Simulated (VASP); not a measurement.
# VASP inputs for CsCl (strained rocksalt)

INCAR

```
NBANDS = 15
NSW = 0
PREC = Accurate
ISMEAR = -1
LASPH = .TRUE.
SIGMA = 0.02
EDIFF = 1E-7
GGA = PE
NELM = 120
ENCUT = 520
LWAVE = .FALSE.
ISIF = 2
IBRION = -1
LCHARG = .FALSE.
LREAL = .FALSE.
```

KPOINTS

```
KPOINTS created by Atomic Simulation Environment
0
Gamma
6 6 6
0 0 0
```

KPOINTS_OPT

```
special points
7
Reciprocal
0.0000000000 0.0000000000 0.0000000000 1
0.5000000000 0.0000000000 0.5000000000 1
0.6250000000 0.2500000000 0.6250000000 1
0.3750000000 0.3750000000 0.7500000000 1
0.5000000000 0.5000000000 0.5000000000 1
0.5000000000 0.2500000000 0.7500000000 1
0.5000000000 0.5000000000 0.0000000000 1
```

POSCAR

```
Cs Cl
 1.0000000000000000
     0.0000000000000000    3.5022897168000000    3.3720045393000002
     3.5022897168000000    0.0000000000000000    3.3720045393000002
     3.5022897168000000    3.5022897168000000    0.0000000000000000
 Cs  Cl
   1   1
Cartesian
  0.0000000000000000  0.0000000000000000  0.0000000000000000
  3.5022897168000000  3.5022897168000000  3.3720045392999998
```

VASP ran with the recommended PBE PAW datasets (16 valence electrons in the cell).

Question: Predict the results.

Answer: gap between bands v and c 4.92 eV; least direct gap 4.98 eV; pressure 1.1 GPa.

Band v is the last that the valence electrons fill when counted band by band, and c is the next. Levels in eV from the top of v:

```
point    v−1      v     c   c+1
    Γ  -0.15  -0.06  4.92  6.88
    X  -0.12  -0.02  5.40  7.38
    K  -0.29  -0.02  6.07  7.94
    L  -0.52  -0.50  6.95  7.84
    W  -0.14  -0.03  6.75  6.81
```

The PBE single point behind this (2 atoms in its input) took 40 s (wall time) on one MPI rank of Intel Xeon Platinum 8488C. The command was `mpirun -np 1 vasp_std`. The host was shared with other jobs, which can slow a run.
